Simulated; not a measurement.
**Two states of CsFeO**

```
O Fe Cs
1.0
     5.91754    0.07641    0.06114
     2.89246   -4.79380    0.09834
    -0.05271    0.06734   -5.05888
O Fe Cs
2 2 2
Cartesian
  5.8305 -1.0643 -3.7699
  2.8510 -3.5387 -1.1704
  2.8474 -4.6950 -4.9210
  5.8634 0.0835 -2.4882
  2.8846 -1.5783 -3.7137
  5.8330 -3.1282 -1.1419
```

Single point with PBE, with U = 5.88 eV and J = 0.72 eV on Fe d (all-electron-ortho-atomic projectors). Cutoff 420 eV, PAW datasets, 4×4×4 (shifted by 0.5, 0, 0.5 steps) k mesh, fermi-dirac filling (width 0.1239 eV).

State A: Fe3 down, Fe4 up (collinear spin). State B: Fe3 up, Fe4 up (collinear spin).

Task: Which state is lower, and how do they differ?

Result: State A is lower by 29.4 meV an atom at zero smearing.

| state | free energy (meV/atom) | largest moment in a small sphere (μB) | net moment (μB/cell) | gap on mesh (eV) | pressure (GPa) | largest force (eV/Å) |
| --- | --- | --- | --- | --- | --- | --- |
| A | 0.0 | 2.36 | 0.00 | 1.48 | 10.7 | 4.29 |
| B | 29.4 | 2.35 | 6.00 | 1.30 | 11.2 | 4.34 |

Origin: a cell with some sites substituted, so it need not be a known compound. Caveats: an odd or shifted mesh can miss the band edges, so this level's true gap may be smaller; atoms or cell far from equilibrium; gaps of Fe, Co and Ni magnets come out low on these datasets.

Of two timed runs behind this (inputs of 6 atoms), the shorter took 72 s of wall time and the longer 87 s, on one thread (processor not recorded). The program was a development build.
